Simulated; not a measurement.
**Migration: Ag started in the widest void in zincblende GaP, 65 atoms, charge +1**

Theory: DFT, PBEsol, PAW, plane waves.

Command:

```sh
dft run in.yaml --threads 8 --pin off --max-ram 118750MiB --runs-dir r --events-out ev --progress --plain --backend cuda --devices 0,
```

The input less its lattice and atoms:

```yaml
crystal:
  symmetry: { detect: false }
kpoints:
  mp_grid: { grid: [1, 1, 1], shift: [0.25, 0.25, 0.25] }
hamiltonian:
  xc: pbesol
total_charge: 1
scf:
  occupations: { method: fermi_dirac, width: 0.01 }
neb:
  images: 5
  f_tol: 0.06
  max_iterations: 90
  relax_end_points: true
```

First end, relaxed:

```
Ga P Ag
1.0
    10.87698    0.00000    0.00000
     0.00000   10.87698    0.00000
     0.00000    0.00000   10.87698
Ga P Ag
32 32 1
Direct
  0.99961 0.99982 0.00000
  0.99793 0.99812 0.49842
  0.99794 0.49821 0.99833
  0.99909 0.50091 0.50110
  0.49802 0.99812 0.99833
  0.50069 0.99930 0.50110
  0.50074 0.50094 0.99950
  0.51106 0.51130 0.51141
  0.24839 0.24855 0.99907
  0.24051 0.24073 0.50954
  0.25075 0.75160 0.99831
  0.24863 0.75089 0.50141
  0.75145 0.25093 0.99826
  0.75071 0.24885 0.50142
  0.74972 0.74994 0.00040
  0.75232 0.75252 0.49887
  0.24841 0.99888 0.24879
  0.25074 0.99806 0.75183
  0.24060 0.50930 0.24096
  0.24868 0.50125 0.75114
  0.75141 0.99810 0.25116
  0.74972 0.00026 0.75013
  0.75079 0.50123 0.24906
  0.75230 0.49866 0.75272
  0.99872 0.24858 0.24878
  0.99792 0.25098 0.75178
  0.99790 0.75162 0.25110
  0.99999 0.74992 0.75013
  0.50919 0.24078 0.24083
  0.50100 0.24890 0.75112
  0.50104 0.75093 0.24907
  0.49847 0.75254 0.75269
  0.12424 0.12442 0.12464
  0.11882 0.11900 0.63029
  0.11886 0.63004 0.11924
  0.12447 0.62499 0.62521
  0.62991 0.11899 0.11918
  0.62479 0.12469 0.62520
  0.62482 0.62500 0.12489
  0.63223 0.63243 0.63263
  0.37430 0.37447 0.12166
  0.37544 0.37567 0.62854
  0.37448 0.87460 0.12497
  0.37468 0.87497 0.62515
  0.87443 0.37466 0.12496
  0.87477 0.37490 0.62515
  0.87465 0.87484 0.12465
  0.87509 0.87529 0.62586
  0.37430 0.12150 0.37464
  0.37449 0.12476 0.87480
  0.37546 0.62832 0.37586
  0.37473 0.62498 0.87517
  0.87443 0.12476 0.37487
  0.87467 0.12447 0.87502
  0.87479 0.62498 0.37510
  0.87510 0.62563 0.87549
  0.12129 0.37447 0.37469
  0.12458 0.37467 0.87481
  0.12458 0.87460 0.37487
  0.12426 0.87483 0.87506
  0.62817 0.37567 0.37582
  0.62478 0.37489 0.87518
  0.62477 0.87497 0.37510
  0.62546 0.87529 0.87548
  0.37669 0.37665 0.37703
```

The last end differs by the jump below and was relaxed too.

Atom 65 (Ag) jumps. The converged band:

| image | path length (Å) | energy (eV) | x of the mover (Å) | y (Å) | z (Å) |
| --- | --- | --- | --- | --- | --- |
| 0 | 0.00 | 0.000 | 4.097 | 4.097 | 4.101 |
| 1 | 0.42 | 0.047 | 4.274 | 4.275 | 3.898 |
| 2 | 0.84 | 0.139 | 4.495 | 4.496 | 3.668 |
| 3 | 1.27 | 0.189 | 4.725 | 4.727 | 3.430 |
| 4 | 1.73 | 0.108 | 4.979 | 4.980 | 3.166 |
| 5 | 2.19 | -0.073 | 5.223 | 5.225 | 2.911 |
| 6 | 2.65 | -0.163 | 5.415 | 5.416 | 2.698 |

Highest image (3):

```
Ga P Ag
1.0
    10.87698    0.00000    0.00000
     0.00000   10.87698    0.00000
     0.00000    0.00000   10.87698
Ga P Ag
32 32 1
Direct
  0.99839 0.99858 0.99912
  0.00150 0.00169 0.50029
  0.99833 0.49914 0.99802
  0.99819 0.49998 0.50037
  0.49895 0.99851 0.99802
  0.49980 0.99837 0.50037
  0.49881 0.49900 0.99782
  0.50890 0.50911 0.52004
  0.24135 0.24154 0.99620
  0.25341 0.25359 0.49672
  0.25208 0.75399 0.99617
  0.24167 0.75345 0.50839
  0.75380 0.25228 0.99616
  0.75327 0.24185 0.50839
  0.74681 0.74700 0.00348
  0.75417 0.75436 0.49809
  0.24922 0.99831 0.25028
  0.24978 0.00174 0.74798
  0.23082 0.50835 0.24213
  0.24944 0.49980 0.75194
  0.75240 0.99852 0.25046
  0.75021 0.99854 0.75196
  0.75233 0.49939 0.25129
  0.75260 0.49960 0.75204
  0.99813 0.24942 0.25028
  0.00156 0.24997 0.74798
  0.99834 0.75258 0.25046
  0.99835 0.75040 0.75196
  0.50816 0.23098 0.24211
  0.49961 0.24964 0.75194
  0.49921 0.75252 0.25128
  0.49940 0.75279 0.75204
  0.12132 0.12150 0.12690
  0.12797 0.12816 0.62170
  0.11908 0.63320 0.11656
  0.12136 0.62268 0.62846
  0.63302 0.11926 0.11656
  0.62249 0.12154 0.62846
  0.62120 0.62139 0.12851
  0.63414 0.63432 0.63166
  0.36882 0.36903 0.11225
  0.37622 0.37640 0.62743
  0.37512 0.87588 0.12469
  0.37439 0.87528 0.62584
  0.87569 0.37531 0.12469
  0.87510 0.37458 0.62584
  0.87363 0.87382 0.12401
  0.87685 0.87705 0.62572
  0.37603 0.12239 0.37359
  0.37407 0.12375 0.87448
  0.37074 0.63731 0.38163
  0.37528 0.62562 0.87391
  0.87504 0.12387 0.37563
  0.87679 0.12502 0.87287
  0.87598 0.62583 0.37460
  0.87359 0.62580 0.87688
  0.12220 0.37622 0.37359
  0.12356 0.37425 0.87448
  0.12368 0.87523 0.37563
  0.12483 0.87698 0.87287
  0.63714 0.37093 0.38165
  0.62542 0.37547 0.87391
  0.62563 0.87616 0.37460
  0.62562 0.87378 0.87688
  0.43444 0.43458 0.31531
```

(1) What are the barriers forward and back?

Time: 40 s of wall time on one NVIDIA GB300 with 8 processor threads, on a host shared with other runs; peak host memory 2.9 GiB.

Results:

(1) 0.189 eV forward and 0.352 eV back, at the single k point (¼, ¼, ¼) without its symmetry partners and without charge corrections. The two differ because the ends are different sites or relaxed into different distortions; from the lower end the barrier is the larger one. The one k point singles out an axis, so the ends can be distorted along it and jumps that symmetry makes equal can differ. The highest image climbed; that it is a first-order saddle isn't proved.
